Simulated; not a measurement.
Property card for Sc6Hg

Computed with an electronic-structure code, DFT PBE, scalar-relativistic, plane waves, PAW.

Cutoff 420 eV; k points 8×8×8 on the computed 7-atom cell (Γ-centred); Gaussian smearing, width 0.10 eV; collinear spin from starting moments 0.7 0.7 0.7 0.7 0.7 0.7 0.0 μB.

The structure is relaxed at this level of theory with its symmetry kept, and needn't be the ground state of this composition.

```yaml
crystal:
  lattice:
    - [0.00000, 4.48114, 4.48114]
    - [4.48114, 0.00000, 4.48114]
    - [4.48114, 4.48114, 0.00000]
  atoms:
    - { symbol: Sc, position: [0.50000, 0.50000, 0.00000] }
    - { symbol: Sc, position: [0.50000, 0.00000, 0.50000] }
    - { symbol: Sc, position: [0.00000, 0.00000, 0.50000] }
    - { symbol: Sc, position: [0.00000, 0.50000, 0.00000] }
    - { symbol: Sc, position: [0.00000, 0.50000, 0.50000] }
    - { symbol: Sc, position: [0.50000, 0.00000, 0.00000] }
    - { symbol: Hg, position: [0.00000, 0.00000, 0.00000] }
```

```json
{
 "Space group": "Fm-3m (No. 225)",
 "Volume per atom": "173.5 bohr³",
 "Formation energy from the elements' standard states (uncorrected)": "+0.209 eV/atom",
 "Kohn–Sham band gap": "none (metal)",
 "Density of states at the Fermi level": "8.2 states/eV per cell",
 "Orbital (Löwdin) character within 0.5 eV of the Fermi level": "Sc 3d 86 %, unprojected 8 %",
 "Bader charge by site (e)": "Sc (6 in the cell) 0.45, Hg (1 in the cell) -2.67",
 "Total moment": "5.37 μB per cell",
 "Moment by site (μB)": "Sc1 0.61, Sc2 0.61, Sc3 0.61, Sc4 0.61, Sc5 0.61, Sc6 0.61, Hg7 0.05"
}
```

Spin-orbit coupling is left out, which matters for the bands of heavy elements.

Only this magnetic start was tried.

The cell was found from a structure generator's guess, not taken from experiment. Löwdin shares on free-atom orbitals overweight diffuse shells.

Of two of the runs behind this (inputs of 7 atoms), the shorter needed 1.7 min of wall time and the longer 2 min, on one thread of Intel Xeon Platinum 8488C (Sapphire Rapids). For example: PBE cell relaxation, 2 min. Launch command: `dft run input.yaml --threads 1 --pin off --max-ram 2560MiB --backend cpu --events-out ev --progress --plain --runs-dir out`. The hosts were shared, and the program was a development build.
